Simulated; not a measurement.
# CuF: a single-point run

The task is a single-point run on CuF. The structure is shown as the input types it. The cell is built on a prototype (zincblende) and needn't be the phase found in nature.

Program: an electronic-structure code. Level of theory: density functional or hybrid calculation with the settings of its input, plane waves (as first typed). These are calculated values, not measurements.

2 further runs of the same task are left out: 1 for a known fault of the program, 1 that didn't finish.

### 1 The structure to begin with

Symmetry: F-43m, No. 216, cubic system. The conventional cell has a = 4.780 Å, b = 4.780 Å, c = 4.780 Å, α = 90.00°, β = 90.00°, γ = 90.00°. Cu (site symmetry -43m) is surrounded by 4 F at 2.07 Å. F (site symmetry -43m) has 4 Cu at 2.07 Å as nearest neighbours.

Coordinates:

```cif
data_structure
_symmetry_space_group_name_H-M 'F-43m'
_symmetry_Int_Tables_number 216
_cell_length_a 4.7798
_cell_length_b 4.7798
_cell_length_c 4.7798
_cell_angle_alpha 90.000
_cell_angle_beta 90.000
_cell_angle_gamma 90.000
_cell_volume 109.20
loop_
_atom_site_label
_atom_site_type_symbol
_atom_site_symmetry_multiplicity
_atom_site_Wyckoff_symbol
_atom_site_fract_x
_atom_site_fract_y
_atom_site_fract_z
_atom_site_occupancy
Cu1 Cu 4 a 0.00000 0.00000 0.00000 1
F1 F 4 d 0.25000 0.25000 0.75000 1
```

### 2 Input and run

Contents of input.yaml:

```yaml
crystal:
  lattice:
    - [0.0, 2.3899233603, 2.3899233603]
    - [2.3899233603, 0.0, 2.3899233603]
    - [2.3899233603, 2.3899233603, 0.0]
  atoms:
    - { symbol: Cu, position: [0.0, 0.0, 0.0] }
    - { symbol: F, position: [0.25, 0.25, 0.25] }
kpoints:
  mp_grid: { grid: [6, 6, 6] }
hamiltonian:
  xc: pbe
scf:
  occupations: { method: fermi_dirac, width: 0.02 }
  n_extra_bands: 4
  max_iter: 50
output:
  forces: true
  stress: true
  eigenvalues: true
basis:
  ecutwfc: 160
```

Launch:

```console
> dft run input.yaml --threads 4 --pin off --max-ram 3686MiB --backend cpu --events-out ev --progress --plain --runs-dir out
```

What happens when this is run?

The run converged and reported no error, with warnings (cutoff below recommended). It gives a pressure of 68 GPa, which is large; a structure far from rest gives such values too, whatever the setting.

The suspect setting: basis.ecutwfc is 160. With so few plane waves the basis is incomplete by a wide margin. The potentials' recommended cutoff is 420 eV.

Run again and compare: delete basis.ecutwfc (the default then holds).

Cost: of two timed runs behind this (inputs of 2 atoms), the shorter took 0.28 s of wall time and the longer 0.49 s, on 4 threads of Arm Neoverse V1. Of these: PBE single point, 0.49 s. The hosts were shared, and the program was a development build.
